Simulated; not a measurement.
# LuN (rocksalt): zero-pressure volume and bulk modulus with RPBE

The task here is to estimate one member of a computed series from the others.

Program: an electronic-structure code. Level of theory: DFT RPBE, scalar-relativistic, plane waves, PAW. These are calculated values, not measurements.

1 further run of the same task is left out (for a known fault of the program).

**The starting structure**

Symmetry: Fm-3m, No. 225, cubic system. Conventional cell: a = 4.766 Å, b = 4.766 Å, c = 4.766 Å, α = 90.00°, β = 90.00°, γ = 90.00°. Lu (site symmetry m-3m) is surrounded by 6 N at 2.38 Å. N (site symmetry m-3m) has 6 Lu at 2.38 Å as nearest neighbours.

As a file:

```xyz
2
Lattice="0.0000 2.3830 2.3830 2.3830 0.0000 2.3830 2.3830 2.3830 0.0000" Properties=species:S:1:pos:R:3 pbc="T T T"
Lu    2.3830    2.3830    2.3830
N     0.0000    0.0000    0.0000
```

An earlier run on this cell at PBE gave -0.50 GPa at 13.532 Å³/atom (8×8×8 mesh), a metal on this mesh.

The first run:

Contents of input.yaml:

```yaml
crystal:
  lattice:
    - [0.0, 2.3829990674, 2.3829990674]
    - [2.3829990674, 0.0, 2.3829990674]
    - [2.3829990674, 2.3829990674, 0.0]
  atoms:
    - { symbol: Lu, position: [0.5, 0.5, 0.5] }
    - { symbol: "N", position: [0.0, 0.0, 0.0] }
basis:
  ecutwfc: 420
  ecutrho_ratio: 4
kpoints:
  mp_grid: { grid: [8, 8, 8] }
hamiltonian:
  xc: rpbe
scf:
  occupations: { method: gaussian, width: 0.05 }
output:
  forces: true
  stress: true
  eigenvalues: true
```

The run is started by

```bash
> dft run input.yaml --threads 4 --pin off --max-ram 6144MiB --backend cpu --events-out ev --progress --plain --runs-dir out
```

Among the steps run: At the given cell; Stepping to 13.870 Å³/atom; Stepping to 13.846 Å³/atom; Volume × 0.98 of the new zero; Volume × 1.02 of the new zero; Volume × 0.96 of the new zero; Volume × 1.04 of the new zero.

One table of the session follows, with a row left open; its other results are not shown here.

It belongs to the step «Energy and pressure against volume». 

| volume (Å³/atom) | energy (meV/atom) | pressure (GPa) |
| --- | --- | --- |
| 13.292 | 11.52 | 6.95 |
| 13.569 | ? | ? |
| 13.846 | 0.00 | 0.00 |
| 14.123 | 2.60 | -3.00 |
| 14.399 | 10.20 | -5.75 |

Q: Estimate the row for volume (Å³/atom) = 13.569 from the others.

Worked estimate for «energy (meV/atom)». A straight line through the neighbours (13.292, 11.52) and (13.846, 0.00) gives 11.52 + (0.00 − 11.52) × (13.569 − 13.292) / (13.846 − 13.292) = 5.76; a parabola fitted to 3 rows on both sides gives 2.97.

**Answer.** energy (meV/atom): 2.87; pressure (GPa): 3.29. In «energy (meV/atom)» the line misses by +2.89 and the parabola by +0.10.

Wall time of the runs with 2 atoms in the input, where recorded: PBE single point, 0.76 s; RPBE single point (7 runs), 0.87 to 0.91 s each. They ran on 4 threads of Arm Neoverse N1. This isn't a like-for-like benchmark. The hosts were shared, and the program was a development build.
